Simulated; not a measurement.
# YN: a single-point run

The task is a single-point run on YN. The structure is shown as the input types it. The cell is built on a prototype (zincblende) and needn't be the phase found in nature.

Program: an electronic-structure code. Level of theory: density functional or hybrid calculation with the settings of its input, plane waves (as first typed). These are calculated values, not measurements.

4 further runs of the same task are left out: 2 for a known fault of the program, 2 that didn't finish.

## (1) Starting point

Symmetry: F-43m, No. 216, cubic system. The conventional cell has a = 5.267 Å, b = 5.267 Å, c = 5.267 Å, α = 90.00°, β = 90.00°, γ = 90.00°. Around Y (site symmetry -43m) lie 4 N at 2.28 Å. N (site symmetry -43m) has 4 Y at 2.28 Å as nearest neighbours.

As a file:

```cif
data_structure
_symmetry_space_group_name_H-M 'P 1'
_symmetry_Int_Tables_number 1
_cell_length_a 3.7246
_cell_length_b 3.7246
_cell_length_c 3.7246
_cell_angle_alpha 60.000
_cell_angle_beta 60.000
_cell_angle_gamma 60.000
_cell_volume 36.54
loop_
_atom_site_label
_atom_site_type_symbol
_atom_site_fract_x
_atom_site_fract_y
_atom_site_fract_z
_atom_site_occupancy
Y1 Y 0.00000 0.00000 0.00000 1
N1 N 0.25000 0.25000 0.25000 1
```

## (2) Input and run

input.yaml

```yaml
crystal:
  lattice:
    - [0.0, 2.6337218772, 2.6337218772]
    - [2.6337218772, 0.0, 2.6337218772]
    - [2.6337218772, 2.6337218772, 0.0]
  atoms:
    - { symbol: "Y", position: [0.0, 0.0, 0.0] }
    - { symbol: "N", position: [0.25, 0.25, 0.25] }
kpoints:
  mp_grid: { grid: [2, 4, 6] }
hamiltonian:
  xc: pbesol
scf:
  occupations: { method: fixed }
  n_extra_bands: 4
output:
  forces: true
  stress: true
  eigenvalues: true
```

The run is started by

```sh
$ dft run input.yaml --threads 4 --pin off --max-ram 3686MiB --backend cpu --events-out ev --progress --plain --runs-dir out
```

What happens when this is run?

The run converged and reported no error, with warnings (symmetry narrowed by mesh). Its log warns: «crystal.symmetry: narrowed to the stabiliser of the k-point mesh — unitary ops 24 → 2; excluded 22 operations that carry a point of the 2×4×6 mesh (shift [0, 0 ...»

In the input, kpoints.mp_grid.grid is [2, 4, 6]. The mesh doesn't respect the lattice's symmetry: fewer operations survive, and spurious anisotropy appears.

The test: set kpoints.mp_grid.grid to [6, 6, 6].

Run times: of two timed runs behind this (inputs of 2 atoms), the shorter took 2.5 s of wall time and the longer 2.6 s, on 4 threads (processor not recorded). For example: PBEsol single point, 2.5 s. The program was a development build.
